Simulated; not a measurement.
The elements of this relaxed trial crystal are hidden behind letters.

```
lattice vectors (Å)
   6.7065    0.0000    0.0000
   0.0000    6.7065    0.0000
   0.0000    0.0000    3.0924
fractional positions
X 0.3922 0.8288 0.0000
X 0.0000 0.0000 0.0000
X 0.5000 0.5000 0.5000
X 0.6078 0.1712 0.0000
X 0.1712 0.3922 0.0000
X 0.8288 0.6078 0.0000
Z 0.6959 0.8785 0.5000
Z 0.3041 0.1215 0.5000
Z 0.1215 0.6959 0.5000
Z 0.8785 0.3041 0.5000
```

All numbers below come from DFT PBE, scalar-relativistic, plane waves, PAW. The final run on the 10-atom cell used 420 eV, a Γ-centred 6×6×10 mesh, 0.10 eV smearing and no spin polarisation.

- Space group: P4/m (No. 83)
- Conventional cell: a = 6.706 Å, c = 3.092 Å
- Volume per atom: 13.91 Å³
- Density: 6.76 g/cm³
- Formation energy: −0.62 eV/atom
- Gap on the 6×6×10 mesh of the 10-atom cell: 0 eV (a metal)

Energies are uncorrected and count from the elements' standard states at the same level.

Task: X is a p-block element of period 3 and Z is a d-block element of period 5. Which elements are they?

Result: X = Al, Z = Ru, so the formula is Al3Ru2. Density times volume gives a mean mass of 6.76 × 13.91/1.6605 = 56.6 u per atom, and this set has 56.6 u. Around Al on a site of symmetry m lie 6 Ru at 2.55–2.58 Å, 4 Al at 2.71–2.87 Å, 2 Al at 3.09 Å and 2 Al at 3.28 Å; Al on a site of symmetry 4/m is surrounded by 8 Ru at 2.69 Å, 4 Al at 2.87 Å and 2 Al at 3.09 Å; around Ru lie 8 Al at 2.55–2.69 Å, 1 Al at 2.86 Å and 5 Ru at 3.09–3.11 Å; 1 more site not described. Other sets within the hints have nearly the same mass, so mass alone doesn't settle it; this one was computed.

A later test with randomly moved atoms came back to the same energy, though modes that don't fit the test's cell weren't probed. Another cell of the same search, in I4/mmm, lies 55 meV/atom lower, so this cell isn't the stable form at this level.

Wall times, where recorded: PBE single point (10 atoms), 39 s; PBE cell relaxation (3 runs, 5 to 10 atoms), 35 s to 2.5 min each. They ran on one thread of Intel Xeon Platinum 8488C (Sapphire Rapids). Launch command: `dft run input.yaml --threads 1 --pin off --max-ram 2560MiB --backend cpu --events-out ev --progress --plain --runs-dir out`. This isn't a like-for-like benchmark. The hosts were shared with other jobs. The program was a development build.
